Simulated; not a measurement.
Computed with DFT PBE, scalar-relativistic, plane waves, PAW. Cutoff 420 eV, Γ-centred meshes of about 0.25 Å⁻¹ or finer for metals and 0.3 Å⁻¹ for insulators (2π included), Gaussian smearing. No spin polarisation.

These are static total energies at zero pressure.

Compare these two cells of B3C, each relaxed at this level.

1.

```cif
data_structure
_symmetry_space_group_name_H-M 'R-3m:H'
_symmetry_Int_Tables_number 166
_cell_length_a 5.6966
_cell_length_b 5.6966
_cell_length_c 13.1644
_cell_angle_alpha 90.000
_cell_angle_beta 90.000
_cell_angle_gamma 120.000
_cell_volume 369.96
loop_
_atom_site_label
_atom_site_type_symbol
_atom_site_symmetry_multiplicity
_atom_site_Wyckoff_symbol
_atom_site_fract_x
_atom_site_fract_y
_atom_site_fract_z
_atom_site_occupancy
B1 B 18 h 0.00180 0.50090 0.31655 1
B2 B 18 h 0.22641 0.45282 0.78098 1
C1 C 6 c 0.33333 0.66667 0.11971 1
C2 C 6 c 0.33333 0.66667 0.31463 1
```

2.

```cif
data_structure
_symmetry_space_group_name_H-M 'P-4m2'
_symmetry_Int_Tables_number 115
_cell_length_a 2.6667
_cell_length_b 2.6667
_cell_length_c 4.2520
_cell_angle_alpha 90.000
_cell_angle_beta 90.000
_cell_angle_gamma 90.000
_cell_volume 30.24
loop_
_atom_site_label
_atom_site_type_symbol
_atom_site_symmetry_multiplicity
_atom_site_Wyckoff_symbol
_atom_site_fract_x
_atom_site_fract_y
_atom_site_fract_z
_atom_site_occupancy
B1 B 1 c 0.50000 0.50000 0.50000 1
B2 B 2 g 0.50000 0.00000 0.80797 1
C1 C 1 a 0.00000 0.00000 0.00000 1
```

Question: Which form is favoured at zero pressure, and by what margin per atom?

Answer: Cell 1 is lower, by 176 meV/atom. Cell 1 has space group R-3m (No. 166), 7.7 Å³/atom and no gap on its mesh; cell 2 has B and C ordered on diamond sites, space group P-4m2 (No. 115), 7.6 Å³/atom and no gap. Counting B atoms around C (those within 1.25 times the shortest such distance or 1.15 times the sum of covalent radii; the shortest distance is added where it is long for a bond; a slash parts the counts of unlike sites), cell 1 has C 3/3 from 2.1 Å and cell 2 has C 4. Cell 1 holds B–B bonds in all directions (shortest 1.71 Å) and C–C units of three or more atoms (shortest 1.24 Å); cell 2 holds B–B nets (shortest 1.87 Å). Even the lower one lies +0.34 eV/atom against the reference forms of the elements (uncorrected), so neither is stable at this level. In cell 1, B on its first site is surrounded by 1 C at 1.64 Å, 2 B at 1.71 Å, 1 B at 1.83 Å, 2 B at 1.94 Å and 1 C at 2.12 Å; around B on its second site lie 4 B at 1.81–1.83 Å and 2 B at 1.94 Å; C on its first site is surrounded by 1 C at 1.24 Å, 1 C at 1.33 Å and 3 B at 2.12 Å; 1 more site not described. In cell 2, B on a site of symmetry -4m2 has 4 B at 1.87 Å; B on a site of symmetry 2mm is surrounded by 2 C at 1.56 Å and 2 B at 1.87 Å; around C lie 4 B at 1.56 Å. Both come from trial cells of a structure search, whose lowest cell (R-3m, 8.4 Å³/atom) lies 37 meV/atom below the lower of the two.

In P-4m2 an odd number of electrons in the primitive cell allows no gap without spin; a larger cell or a magnetic state could open one. Trial moments fell under 0.15 μB along the way in R-3m and P-4m2; another start might hold them. Cells relaxed within their symmetry can be saddle points. Some types were kept out of the candidates beforehand, so the set may lack a known form.

Wall times with 4 to 16 atoms in the input, where recorded: PBE single point (4 runs), 9.7 to 88 s each; PBE cell relaxation (3 runs), 72 s to 3.8 min each. They ran on one thread of Intel Xeon at 2.5 GHz (Skylake/Cascade Lake). Launch command: `dft run input.yaml --threads 1 --pin off --max-ram 2560MiB --backend cpu --events-out ev --progress --plain --runs-dir out`. Each time covers all that its run computed. The hosts were shared, so the times are rough. The program was a development build.
